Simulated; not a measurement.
Input

```yaml
crystal:
  lattice:
    - [0.0, 1.9359458029, 1.9359458029]
    - [1.9359458029, 0.0, 1.9359458029]
    - [1.9359458029, 1.9359458029, 0.0]
  atoms:
    - { symbol: Ru, position: [0.0, 0.0, 0.0] }
hamiltonian:
  xc: blyp
  pseudopotentials:
    kind: paw
    paw:
      Ru: "pseudopotentials/Ru.paw"
basis:
  ecutwfc: 420
  fft_grid_basis: typed
kpoints:
  mp_grid: { grid: [23, 23, 23], shift: [0, 0, 0] }
magnetization:
  spin_polarized: false
scf:
  occupations: { method: fermi_dirac, width: 0.1 }
```

Output

```
Engine: dft, x86_64-unknown-linux-gnu
Pseudopotentials: kind: paw
Pseudopotential: Ru, paw, valence charge 16, recommended cutoff 420 eV (normal) 
Functional definition: BLYP
  parameter beta = 0.0042
  parameter a = 0.04918
  parameter b = 0.132
  parameter c = 0.2533
  parameter d = 0.349
  exchange = b88_x(beta = beta)
  correlation = lyp_c(a = a, b = b, c = c, d = d)
Crystal: 1 atoms, lattice volume = 14.511 Å³
Basis set: ecut = 420 eV, 283 PW (Γ), exchange–correlation on 40×40×40 points (8 copies of the dense FFT grid, shifted against one another)
Bands: 12, of which v1, the nominal top of the filled ones, is band 8 counted from 1 (7 counted from 0)
Symmetry: 48 space group operations
Space group: Fm-3m (ITA 225), of the structure as read, at distance tolerance 2.4e-5 Å
k-points: 364 of 12167
Non-local potential: Ru, projectors of the file, l = 0: 3, l = 1: 2, l = 2: 2, l = 3: 1
PAW form: soft (Blöchl's): semilocal exchange-correlation on the pseudo side does not see the compensation charge
PAW frozen core: Ru, regenerated for the run's functional, and the local potential with it (the file was generated under x = pbe(κ = 0.804, μ = 0.2195149727645171), c = pbe(β = 0.06672455060314922))
PAW one-centre angular grid: Ru, 590 points (default); XC on 64 Gauss nodes
Initial density: superposition of atomic densities (neutral atoms: chi_scale 0, normalization atom), corrected by the library's trained network
Initial wavefunctions: pseudopotential atomic-orbital guess
Functional: x = b88, c = lyp
SCF iter   1: F=—  HF=-5892.365608 eV  |F-HF|=—  |Δ(HF+E_count)|=         —  Δρ=1.74e-2  dr2=4.36e-2  ethr=1.77e-3  ⟨swp⟩=5.0  Hψ=24641  notcnv=0
SCF iter   2: F=—  HF=-5892.355148 eV  |F-HF|=—  |Δ(HF+E_count)|=   1.05e-2  Δρ=6.51e-3  dr2=3.06e-3  ethr=2.72e-4  ⟨swp⟩=2.8  Hψ=10664  notcnv=0
SCF iter   3: F=—  HF=-5892.354461 eV  |F-HF|=—  |Δ(HF+E_count)|=   6.87e-4  Δρ=2.56e-3  dr2=3.38e-4  ethr=1.91e-5  ⟨swp⟩=2.5  Hψ=6761  notcnv=0
SCF iter   4: F=—  HF=-5892.354601 eV  |F-HF|=—  |Δ(HF+E_count)|=   1.41e-4  Δρ=2.63e-4  dr2=4.09e-6  ethr=2.11e-6  ⟨swp⟩=2.0  Hψ=6211  notcnv=0
SCF iter   5: F=—  HF=-5892.354606 eV  |F-HF|=—  |Δ(HF+E_count)|=   4.94e-6  Δρ=2.44e-5  dr2=4.80e-8  ethr=2.55e-8  ⟨swp⟩=2.0  Hψ=6902  notcnv=0
SCF iter   6: F=-5892.354606 eV  HF=-5892.354606 eV  |F-HF|=0.00e0  |Δ(HF+E_count)|=   5.55e-9  Δρ=1.98e-6  dr2=2.47e-10  ethr=3.00e-10  ⟨swp⟩=1.0  Hψ=12314  notcnv=0
SCF 1 converged in 6 iterations: F = -5892.354606 eV  dr2 = 2.47e-10
SCF converged after 6 iterations
Free energy (F): -5892.354606 eV
Harris-Foulkes:  -5892.354606 eV  (|F-HF|=0.00e0)
Internal energy: -5892.314404 eV  (E = F + TS)
E sigma→0 (E₀):  -5892.334505 eV
Entropy (-TS):   -0.040202 eV (-40.202 meV/atom)
Fermi energy:    22.097699 eV
--- Per-component energies (eV) ---
  E_band       = -70.643563
  E_kinetic    = 513.507084
  E_local      = -1331.073492  (includes V_loc(G=0)·N_el)
  E_nonlocal   = 343.504009
  E_hartree    = 429.071458
  E_xc         = -186.712237
  E_vxc        = -233.972917  (∫ρ·V_xc dr)
  E_paw        = -3478.146813  (= ΣΔE_a)
  E_vpaw       = -220.751542  (= ΣTr[D̂ρ^β])
  E_aug_tail   = -0.000209  (compensation charges beyond the density's cutoff)
  E_ewald      = -2182.553279
  E_core_change = 0.089075  (= ΣΔE_core)
  E_smearing   = -0.040202  (= −TS)
  E_closure    = 0.000000  (closes the sum)
  Σ components = -5892.354606   (vs F -5892.354606, Δ=0.00e0)
```

The run behind this needed 2.2 s on 2 threads (processor not recorded). The program was a development build.
